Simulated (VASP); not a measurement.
# C: equation of state in MP2

C, Fd-3m (no. 227), 2 atoms in the cell. HF, MP2 total energies; PAW potentials C_GW (PBE set).

k mesh of the Hartree-Fock energy: 5 × 5 × 5; Volumes (share of the given one): 0.92, 0.96, 1, 1.04, 1.08; Algorithm: Laplace-transformed MP2.

## Input

INCAR.step1:
```
SYSTEM = C
ALGO = Normal ; EDIFF = 1E-7
ENCUT = 450 ; GGA = PE
ISMEAR = 0 ; LASPH = .TRUE.
LCHARG = .FALSE. ; LREAL = .FALSE.
LWAVE = .TRUE. ; PREC = Accurate
SIGMA = 0.01
```

INCAR.step2:
```
SYSTEM = C
AEXX = 1.0 ; AGGAC = 0.0
ALDAC = 0.0 ; ALGO = All
EDIFF = 1E-6 ; ENCUT = 450
GGA = PE ; HFRCUT = -1
ISMEAR = 0 ; KPAR = 8
LASPH = .TRUE. ; LCHARG = .FALSE.
LHFCALC = .TRUE. ; LREAL = .FALSE.
LWAVE = .FALSE. ; PREC = Accurate
PRECFOCK = Fast ; SIGMA = 0.01
```

INCAR.step3:
```
SYSTEM = C
ALGO = Normal ; EDIFF = 1E-6
ENCUT = 450 ; GGA = PE
ISMEAR = 0 ; LASPH = .TRUE.
LCHARG = .FALSE. ; LREAL = .FALSE.
LWAVE = .TRUE. ; PREC = Accurate
SIGMA = 0.01
```

INCAR.step4:
```
SYSTEM = C
AEXX = 1.0 ; AGGAC = 0.0
ALDAC = 0.0 ; ALGO = All
EDIFF = 1E-7 ; ENCUT = 450
GGA = PE ; HFRCUT = -1
ISMEAR = 0 ; LASPH = .TRUE.
LCHARG = .FALSE. ; LHFCALC = .TRUE.
LORBITALREAL = .TRUE. ; LREAL = .FALSE.
LWAVE = .TRUE. ; PREC = Accurate
PRECFOCK = Fast ; SIGMA = 0.01
```

INCAR.step5, as INCAR.step4 but for:
```
- ALGO = All
- EDIFF = 1E-7
+ ALGO = Exact
+ EDIFF = 1E-8
+ NBANDS = 259
+ NELM = 1
```

INCAR.step6, as INCAR.step5 but for:
```
- ALGO = Exact
- HFRCUT = -1
- LWAVE = .TRUE.
- NBANDS = 259
- NELM = 1
+ ALGO = ACFDTRK
+ KPAR = 4
+ LMP2LT = .TRUE.
+ LWAVE = .FALSE.
+ NBANDS = 264
+ NOMEGA = 6
```

INCAR.step29, as INCAR.step6 but for:
```
- ALGO = ACFDTRK
- KPAR = 4
- LMP2LT = .TRUE.
- LWAVE = .FALSE.
- NBANDS = 264
- NOMEGA = 6
+ ALGO = Exact
+ HFRCUT = -1
+ LWAVE = .TRUE.
+ NBANDS = 283
+ NELM = 1
```

INCAR.step30, as INCAR.step29 but for:
```
- ALGO = Exact
- HFRCUT = -1
- LWAVE = .TRUE.
- NBANDS = 283
- NELM = 1
+ ALGO = ACFDTRK
+ KPAR = 4
+ LMP2LT = .TRUE.
+ LWAVE = .FALSE.
+ NBANDS = 288
+ NOMEGA = 6
```

KPOINTS.step1:
```
k-points
0
Gamma
  5 5 5
```

KPOINTS.step3:
```
k-points
0
Gamma
  3 3 3
```

POSCAR.step1:
```
C
1.0
    0.0000000000      1.7344857350      1.7344857350
    1.7344857350      0.0000000000      1.7344857350
    1.7344857350      1.7344857350      0.0000000000
C
2
Direct
    0.7500000000      0.7500000000      0.7500000000
    0.5000000000      0.5000000000      0.5000000000
```

POSCAR.step7:
```
C
1.0
    0.0000000000      1.7592674508      1.7592674508
    1.7592674508      0.0000000000      1.7592674508
    1.7592674508      1.7592674508      0.0000000000
C
2
Direct
    0.7500000000      0.7500000000      0.7500000000
    0.5000000000      0.5000000000      0.5000000000
```

POSCAR.step13:
```
C
1.0
    0.0000000000      1.7833700000      1.7833700000
    1.7833700000      0.0000000000      1.7833700000
    1.7833700000      1.7833700000      0.0000000000
C
2
Direct
    0.7500000000      0.7500000000      0.7500000000
    0.5000000000      0.5000000000      0.5000000000
```

POSCAR.step19:
```
C
1.0
    0.0000000000      1.8068380860      1.8068380860
    1.8068380860      0.0000000000      1.8068380860
    1.8068380860      1.8068380860      0.0000000000
C
2
Direct
    0.7500000000      0.7500000000      0.7500000000
    0.5000000000      0.5000000000      0.5000000000
```

POSCAR.step25:
```
C
1.0
    0.0000000000      1.8297118824      1.8297118824
    1.8297118824      0.0000000000      1.8297118824
    1.8297118824      1.8297118824      0.0000000000
C
2
Direct
    0.7500000000      0.7500000000      0.7500000000
    0.5000000000      0.5000000000      0.5000000000
```

Commands (each step's output is kept before the next begins):
```
cat potpaw_PBE.64/C_GW/POTCAR > POTCAR
cp INCAR.step1 INCAR
cp KPOINTS.step1 KPOINTS
cp POSCAR.step1 POSCAR
mpirun -np 8 vasp_std > vasp.out
cp INCAR.step2 INCAR
mpirun -np 8 vasp_std > vasp.out
rm WAVECAR CHG
cp INCAR.step3 INCAR
cp KPOINTS.step3 KPOINTS
mpirun -np 8 vasp_std > vasp.out
cp INCAR.step4 INCAR
mpirun -np 8 vasp_std > vasp.out
cp INCAR.step5 INCAR
mpirun -np 8 vasp_std > vasp.out
cp INCAR.step6 INCAR
mpirun -np 8 vasp_std > vasp.out
rm WAVECAR CHG
cp INCAR.step1 INCAR
cp KPOINTS.step1 KPOINTS
cp POSCAR.step7 POSCAR
mpirun -np 8 vasp_std > vasp.out
cp INCAR.step2 INCAR
mpirun -np 8 vasp_std > vasp.out
rm WAVECAR CHG
cp INCAR.step3 INCAR
cp KPOINTS.step3 KPOINTS
mpirun -np 8 vasp_std > vasp.out
cp INCAR.step4 INCAR
mpirun -np 8 vasp_std > vasp.out
cp INCAR.step5 INCAR
mpirun -np 8 vasp_std > vasp.out
cp INCAR.step6 INCAR
mpirun -np 8 vasp_std > vasp.out
rm WAVECAR CHG
cp INCAR.step1 INCAR
cp KPOINTS.step1 KPOINTS
cp POSCAR.step13 POSCAR
mpirun -np 8 vasp_std > vasp.out
cp INCAR.step2 INCAR
mpirun -np 8 vasp_std > vasp.out
rm WAVECAR CHG
cp INCAR.step3 INCAR
cp KPOINTS.step3 KPOINTS
mpirun -np 8 vasp_std > vasp.out
cp INCAR.step4 INCAR
mpirun -np 8 vasp_std > vasp.out
cp INCAR.step5 INCAR
mpirun -np 8 vasp_std > vasp.out
cp INCAR.step6 INCAR
mpirun -np 8 vasp_std > vasp.out
rm WAVECAR CHG
cp INCAR.step1 INCAR
cp KPOINTS.step1 KPOINTS
cp POSCAR.step19 POSCAR
mpirun -np 8 vasp_std > vasp.out
cp INCAR.step2 INCAR
mpirun -np 8 vasp_std > vasp.out
rm WAVECAR CHG
cp INCAR.step3 INCAR
cp KPOINTS.step3 KPOINTS
mpirun -np 8 vasp_std > vasp.out
cp INCAR.step4 INCAR
mpirun -np 8 vasp_std > vasp.out
cp INCAR.step5 INCAR
mpirun -np 8 vasp_std > vasp.out
cp INCAR.step6 INCAR
mpirun -np 8 vasp_std > vasp.out
rm WAVECAR CHG
cp INCAR.step1 INCAR
cp KPOINTS.step1 KPOINTS
cp POSCAR.step25 POSCAR
mpirun -np 8 vasp_std > vasp.out
cp INCAR.step2 INCAR
mpirun -np 8 vasp_std > vasp.out
rm WAVECAR CHG
cp INCAR.step3 INCAR
cp KPOINTS.step3 KPOINTS
mpirun -np 8 vasp_std > vasp.out
cp INCAR.step4 INCAR
mpirun -np 8 vasp_std > vasp.out
cp INCAR.step29 INCAR
mpirun -np 8 vasp_std > vasp.out
cp INCAR.step30 INCAR
mpirun -np 8 vasp_std > vasp.out
```

## Result

- MP2 volume at rest (Å³/atom): 5.62
- MP2 bulk modulus (GPa): 434
- PBE volume at rest (Å³/atom): 5.71
- PBE bulk modulus (GPa): 425
- Hartree-Fock volume at rest (Å³/atom): 5.60
- Hartree-Fock bulk modulus (GPa): 491

Energy against volume (meV/atom, each curve from its lowest point):

| Volume (Å³/atom) | PBE | Hartree-Fock | MP2 total |
|---|---|---|---|
| 5.218 | 63.2 | 41.4 | 42.5 |
| 5.445 | 16.7 | 4.7 | 6.5 |
| 5.672 | 0 | 0 | 0 |
| 5.899 | 7.6 | 21.6 | 16.6 |
| 6.126 | 36.2 | 65.9 | 53.1 |

Limits: The MP2 correlation energy is summed on a 3×3×3 mesh only, so its volume and modulus aren't fully converged.

VASP 6.6.1 took 892 s on 8 cores (Intel Xeon Platinum 8488C (Sapphire Rapids)), a shared host.
